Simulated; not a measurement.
Input

```yaml
crystal:
  lattice:
    - [2.897474339, 0.0, 0.0]
    - [-1.4487371695, 2.5092863844, 0.0]
    - [0.0, 0.0, 9.6969993848]
  atoms:
    - { symbol: Au, position: [0.0, 1.0, 1.0] }
    - { symbol: Au, position: [0.0, 1.0, 0.5] }
    - { symbol: Au, position: [0.3333333333, 0.6666666667, 0.25] }
    - { symbol: Au, position: [0.6666666667, 0.3333333333, 0.75] }
hamiltonian:
  xc: revpbe
  pseudopotentials:
    kind: paw
    paw:
      Au: "pseudopotentials/Au.paw"
basis:
  ecutwfc: 420
  fft_grid_basis: typed
kpoints:
  mp_grid: { grid: [14, 14, 4], shift: [0, 0, 0] }
magnetization:
  spin_polarized: false
scf:
  occupations: { method: fermi_dirac, width: 0.1 }
  lower_state_search: "off"
output:
  stress: true
```

and its output:

```
Engine: dft, aarch64-unknown-linux-gnu
Pseudopotentials: kind: paw
Pseudopotential: Au, paw, valence charge 19, recommended cutoff 420 eV (normal) 
Functional definition: revPBE
  parameter kappa = 1.245
  parameter beta = 0.06672455060314922
  exchange = pbe_x(kappa = kappa, mu = beta*pi^2/3)
  correlation = pbe_c(beta = beta)
Crystal: 4 atoms, lattice volume = 70.503 Å³
Basis set: ecut = 420 eV, 1377 PW (Γ)
Bands: 43, of which v1, the nominal top of the filled ones, is band 38 counted from 1 (37 counted from 0)
Symmetry: 24 space group operations
Space group: P63/mmc (ITA 194), of the structure as read, at distance tolerance 4.1e-5 Å
k-points: 72 of 784
Non-local potential: Au, projectors of the file, l = 0: 3, l = 1: 2, l = 2: 2, l = 3: 1
PAW form: soft (Blöchl's): semilocal exchange-correlation on the pseudo side does not see the compensation charge
PAW frozen core: Au, regenerated for the run's functional, and the local potential with it (the file was generated under x = pbe(κ = 0.804, μ = 0.2195149727645171), c = pbe(β = 0.06672455060314922))
PAW one-centre angular grid: Au, 590 points (default); XC on 64 Gauss nodes
Initial density: superposition of atomic densities (neutral atoms: chi_scale 0, normalization atom), corrected by the library's trained network
Initial wavefunctions: pseudopotential atomic-orbital guess
Functional: x = revpbe(κ = 1.245, μ = 0.2195149727645171), c = pbe(β = 0.06672455060314922)
SCF iter   1: F=—  HF=-52637.560528 eV  |F-HF|=—  |Δ(HF+E_count)|=         —  Δρ=3.09e-3  dr2=5.13e-3  ethr=1.77e-3  ⟨swp⟩=5.6  Hψ=9537  notcnv=0
SCF iter   2: F=—  HF=-52637.562931 eV  |F-HF|=—  |Δ(HF+E_count)|=   2.40e-3  Δρ=1.45e-3  dr2=9.08e-4  ethr=6.74e-6  ⟨swp⟩=2.1  Hψ=5235  notcnv=0
SCF iter   3: F=—  HF=-52637.563249 eV  |F-HF|=—  |Δ(HF+E_count)|=   3.18e-4  Δρ=3.52e-4  dr2=3.83e-5  ethr=1.19e-6  ⟨swp⟩=2.0  Hψ=4636  notcnv=0
SCF iter   4: F=—  HF=-52637.563300 eV  |F-HF|=—  |Δ(HF+E_count)|=   5.14e-5  Δρ=5.92e-5  dr2=2.40e-6  ethr=5.04e-8  ⟨swp⟩=2.0  Hψ=5797  notcnv=0
SCF iter   5: F=—  HF=-52637.563300 eV  |F-HF|=—  |Δ(HF+E_count)|=   1.54e-7  Δρ=1.72e-5  dr2=4.48e-7  ethr=3.16e-9  ⟨swp⟩=2.1  Hψ=4761  notcnv=0
SCF iter   6: F=-52637.563300 eV  HF=-52637.563300 eV  |F-HF|=1.24e-8  |Δ(HF+E_count)|=   6.81e-8  Δρ=7.38e-6  dr2=3.37e-8  ethr=1.32e-10  ⟨swp⟩=4.3  Hψ=10474  notcnv=0
SCF 1 converged in 6 iterations: F = -52637.563300 eV  dr2 = 3.37e-8
SCF converged after 6 iterations
Free energy (F): -52637.563300 eV
Harris-Foulkes:  -52637.563300 eV  (|F-HF|=1.24e-8)
Internal energy: -52637.517670 eV  (E = F + TS)
E sigma→0 (E₀):  -52637.540485 eV
Entropy (-TS):   -0.045630 eV (-11.407 meV/atom)
Fermi energy:    19.782383 eV
--- Per-component energies (eV) ---
  E_band       = -879.951113
  E_kinetic    = 2418.656401
  E_local      = -7020.211441  (includes V_loc(G=0)·N_el)
  E_nonlocal   = 295.546705
  E_hartree    = 2985.363698
  E_xc         = -912.310632
  E_vxc        = -1100.108360  (∫ρ·V_xc dr)
  E_paw        = -38867.164620  (= ΣΔE_a)
  E_vpaw       = -1444.559584  (= ΣTr[D̂ρ^β])
  E_aug_tail   = 0.005832  (compensation charges beyond the density's cutoff)
  E_ewald      = -11537.266911
  E_core_change = -0.136702  (= ΣΔE_core)
  E_smearing   = -0.045630  (= −TS)
  E_closure    = 0.000000  (closes the sum)
  Σ components = -52637.563300   (vs F -52637.563300, Δ=0.00e0)
--- Stress (GPa, compression-positive) ---
        6.203192       0.000000       0.000000
        0.000000       6.203192       0.000000
        0.000000       0.000000       5.113090
  P = ⅓ Tr σ = 5.8398 GPa (58.398 kbar)
```

Command:

```sh
dft run input.yaml --threads 2 --pin off --max-ram 5120MiB --backend cpu --events-out ev --progress --plain --runs-dir out
```

On 2 threads of Arm Neoverse V2 (shared host) this took about 3.5 s of wall time and 6.7 s of CPU time.
